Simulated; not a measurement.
# Structure optimisation: lutetium, diamond

These are results of DFT, PBEsol, plane waves (420 eV) with PAW, scalar-relativistic, not measurements. (PAW data from PBE, frozen cores regenerated.)

k-point mesh 8×8×8, Fermi-Dirac smearing 0.1 eV, no spin polarisation. Cell and atoms relax.

Starting structure:

```xyz
2
Lattice="0.0000 3.4148 3.4148 3.4148 0.0000 3.4148 3.4148 3.4148 0.0000" Properties=species:S:1:pos:R:3 pbc="T T T"
Lu    0.8537    0.8537    0.8537
Lu    5.9759    5.9759    5.9759
```

Question: What cell does the relaxation end in?

Answer: Fd-3m with a = 7.176 Å; 46.19 Å³ per atom against 39.82 at the start (16.0 %).

Question: How much energy does the relaxation gain?

Answer: 32.1 meV per atom.

Timing: the PBEsol relaxation behind this (2 atoms in its input) took 16 s (wall time) on 2 threads (processor not recorded). The program was a development build.
